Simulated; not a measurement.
Structure search: one GaSn3Te3N candidate

Theory: DFT PBE, scalar-relativistic, plane waves, PAW. Cutoff 420 eV, Gaussian smearing, Γ-centred meshes. Cell and atoms relax first on a coarse mesh, the cell is then made exact in the group found at 0.06 to 0.08 Å, and last on a converged mesh; the steps can't lower the symmetry of their start. No spin polarisation.

Recipe of this trial structure of GaSn3Te3N: species swapped into a database cell of Cu3TeS3Cl (R3m, No. 160), with Sn on the Cu sites, Ga on the Te sites, Te on the S sites and N on the Cl sites. Lengths were set from tabulated atomic sizes, so they are only a guess.

```
Ga Sn Te N
1.0
     3.97198    2.29322    3.74157
    -3.97198    2.29322    3.74157
     0.00000   -4.58645    3.74157
Ga Sn Te N
1 3 3 1
Cartesian
  0.0000 0.0000 2.8062
  2.2709 -1.3111 6.5021
  0.0000 2.6222 6.5021
  -2.2709 -1.3111 6.5021
  2.0207 -1.1667 9.0335
  0.0000 2.3334 9.0335
  -2.0207 -1.1667 9.0335
  0.0000 0.0000 6.4037
```

The zero of energy is the elements' standard structures at the same level (N₂ as a molecule); no fitted shifts are applied. The references include grey tin.

Task: Which structure results?

Result: The symmetry stays R3m (No. 160). The volume per atom grows by 36.7 %, from 25.6 to 34.9 Å³. The shortest distance goes from 2.49 Å (Sn–Te) to 2.15 Å (Sn–N). The ratio c/a of the conventional cell changes by a factor of 1.28. Conventional cell: a = 8.116 Å, c = 14.699 Å. Ga has 3 Te at 2.79 Å; Sn has 1 N at 2.15 Å, 2 Te at 3.01 Å and 1 Te at 3.26 Å; Te has 1 Ga at 2.79 Å, 2 Sn at 3.01 Å and 1 Sn at 3.26 Å; N has 3 Sn at 2.15 Å.

```cif
data_structure
_symmetry_space_group_name_H-M 'P 1'
_symmetry_Int_Tables_number 1
_cell_length_a 6.7797
_cell_length_b 6.7797
_cell_length_c 6.7797
_cell_angle_alpha 73.536
_cell_angle_beta 73.536
_cell_angle_gamma 73.536
_cell_volume 279.52
loop_
_atom_site_label
_atom_site_type_symbol
_atom_site_fract_x
_atom_site_fract_y
_atom_site_fract_z
_atom_site_occupancy
Ga1 Ga 0.24793 0.24793 0.24793 1
Sn1 Sn 0.73333 0.29117 0.73333 1
Sn2 Sn 0.73333 0.73333 0.29117 1
Sn3 Sn 0.29117 0.73333 0.73333 1
Te1 Te 0.97665 0.46571 0.97665 1
Te2 Te 0.97665 0.97665 0.46571 1
Te3 Te 0.46571 0.97665 0.97665 1
N1 N 0.54788 0.54788 0.54788 1
```

Task: Give its energy and gap.

Result:

| Item | Value |
| --- | --- |
| Energy over the elements | +0.13 eV/atom |
| Gap on the 6×6×6 mesh of the 8-atom cell | 0 eV (a metal) |

A positive value: parting into the elements would lower its energy.

The last run used Gaussian smearing of 0.10 eV. Spin–orbit coupling, which can matter for Te, is left out. The reference form of Te is held partly by dispersion forces, which this level lacks. A structure relaxed within its symmetry needn't be a true minimum.

Cost: of two of the runs behind this (PBE cell relaxation; inputs of 8 atoms), the shorter needed 46 s of wall time and the longer 14 min, on one thread of Intel Xeon Platinum 8175M (Skylake/Cascade Lake). Launch command: `dft run input.yaml --threads 1 --pin off --max-ram 2560MiB --backend cpu --events-out ev --progress --plain --runs-dir out`. The hosts were shared, so the times are rough. The program was a development build.
